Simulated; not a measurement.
I need a ranking of structure types by relaxed energy of ZnAg3 on several prototypes. Use the Python package of the program (0.2.0). Level of theory (first run): PBEsol, PAW, cutoff 380 eV, 4×4×4 k-points, Fermi-Dirac smearing of 0.05 eV.

`prototypes_znag3.py`
```python
# -*- coding: utf-8 -*-
from dataclasses import dataclass

import dft as az
import numpy as np
import spglib
from tabulate import tabulate


@dataclass(frozen=True)
class Options:
    ecut: int = 380
    mixing_beta: float = 0.2
    kspacing: float = 0.39
    filling: str = "fermi_dirac"
    sigma: float = 0.05


opts = Options()


def cu3au(a_site, b_site, a):
    return (
        az.Lattice.cubic(a)
        .space_group(221)
        .atom(a_site, [0, 0, 0])
        .atom(b_site, [0, 0.5, 0.5])
    )


def reo3(A, B, a):
    return (
        az.Lattice.cubic(a)
        .space_group(221)
        .atom(A, [0, 0, 0])
        .atom(B, [0.5, 0, 0])
    )


def fe3al(A, B, a):
    return (
        az.Lattice.fcc(a)
        .space_group(225)
        .atom(A, [0, 0, 0])
        .atom(B, [0.5, 0.5, 0.5])
        .atom(B, [0.25, 0.25, 0.25])
        .primitive()
    )


def solve(name, crystal, relax=True):
    calc = (
        crystal.calculation()
        .functional(az.Functional.PBESOL)
        .basis(opts.ecut, xc_grid=2)
        .mixing("broyden", beta=opts.mixing_beta)
        .kpoints(spacing=opts.kspacing)
        .occupations(opts.filling, width=opts.sigma)
        .stress()
        .band_table()
    )
    if relax:
        calc = calc.relax(force_tolerance=0.03, max_steps=40, cell=True)
    return calc.run(threads=1, backend="cpu")

def bulk_modulus(name, outcome, step=0.02):
    # B = -V dP/dV from the pressures of two uniformly scaled cells, atoms held at their fractions
    pressure = []
    for factor in (1 - step, 1.0, 1 + step):
        cell = az.Crystal(lattice=az.Lattice.of(outcome.lattice.cell_ang * factor ** (1 / 3)))
        for site in outcome.report["lattice"]["sites"]:
            cell = cell.atom(site["symbol"], site["position_frac"])
        pressure.append(np.trace(solve(name, cell, relax=False).report["stress_gpa"]) / 3)
    slope, bend = (pressure[0] - pressure[2]) / (2 * step), abs(pressure[0] + pressure[2] - 2 * pressure[1])
    # a jump of mesh or basis between the cells shows as a kink: no modulus then
    return float(slope) if bend < 12 * step**2 * abs(slope) + 0.15 and abs(pressure[1]) < 1.5 else float("nan")


def volume_per_atom(outcome):
    return abs(np.linalg.det(outcome.lattice.cell_ang)) / len(outcome.lattice.sites)


def space_group(outcome):
    sites = outcome.report["lattice"]["sites"]
    kinds = sorted({site["symbol"] for site in sites})
    cell = (outcome.lattice.cell_ang, [site["position_frac"] for site in sites], [kinds.index(site["symbol"]) for site in sites])
    return spglib.get_spacegroup(cell, symprec=0.01)


def pressure_gpa(outcome):
    return float(np.trace(outcome.report["stress_gpa"]) / 3)

phases = {}
phases["Cu3Au"] = cu3au("Zn", "Ag", 4.04)
phases["ReO3"] = reo3("Zn", "Ag", 4.41)
phases["Fe3Al"] = fe3al("Zn", "Ag", 6.42)

done = {}
for name, crystal in phases.items():
    try:
        done[name] = solve(name, crystal)
    except az.NonConvergedError as error:
        print(name, "did not converge:", str(error)[:120])

energy = {name: o.report["energy_sigma0_ev"] / len(o.lattice.sites) for name, o in done.items()}
lowest = min(energy.values())
rows = [(name, len(o.lattice.sites), 1000 * (energy[name] - lowest), volume_per_atom(o), space_group(o), pressure_gpa(o), bulk_modulus(name, o)) for name, o in done.items()]
rows.sort(key=lambda row: row[2])
print(tabulate(rows, headers=["phase", "atoms", "dE (meV/atom)", "V (A^3/atom)", "space group", "P (GPa)", "B (GPa)"], floatfmt=".4f", tablefmt="psql"))
print("lowest in energy:", rows[0][0])
```

```console
$ python prototypes_znag3.py
DeckWarning: basis.ecutwfc = 380 eV is below the records' recommended 420 eV, and the density's cutoff is lower with it unless basis.ecutrho_ratio is high enough to keep the records' density cutoff: compare with a run at a higher cutoff
+---------+---------+-----------------+----------------+---------------+-----------+-----------+
| phase   |   atoms |   dE (meV/atom) |   V (A^3/atom) | space group   |   P (GPa) |   B (GPa) |
|---------+---------+-----------------+----------------+---------------+-----------+-----------|
| Cu3Au   |       4 |          0.0000 |        16.0011 | Pm-3m (221)   |   -0.0387 |  116.2484 |
| Fe3Al   |       4 |         48.0654 |        15.9304 | Fm-3m (225)   |   -0.0197 |  120.5128 |
| ReO3    |       4 |        948.7285 |        28.0432 | Pm-3m (221)   |    0.0091 |   40.0604 |
+---------+---------+-----------------+----------------+---------------+-----------+-----------+
lowest in energy: Cu3Au
```
(Warnings from the package without file and line.)

What to keep in mind:
- The settings weren't tested for convergence.
- The cutoff lies under the one recommended for these potentials.
- Under the recommended cutoff a pressure can be off by several GPa, even in sign.
- For the metals among these phases the mesh is modest: differences between phases can be off by up to 40 meV an atom.
- Pressure is positive in compression.
- The cells are built on prototypes, so most aren't the phase found in nature. Rows bear the name of their start, and a relaxation keeps or raises the symmetry. Differences under about 40 meV an atom lie within the error of mesh and functional.
- It ran for 110 s on 1 thread of Arm Neoverse N1 (shared host), peak memory 0.46 GiB.
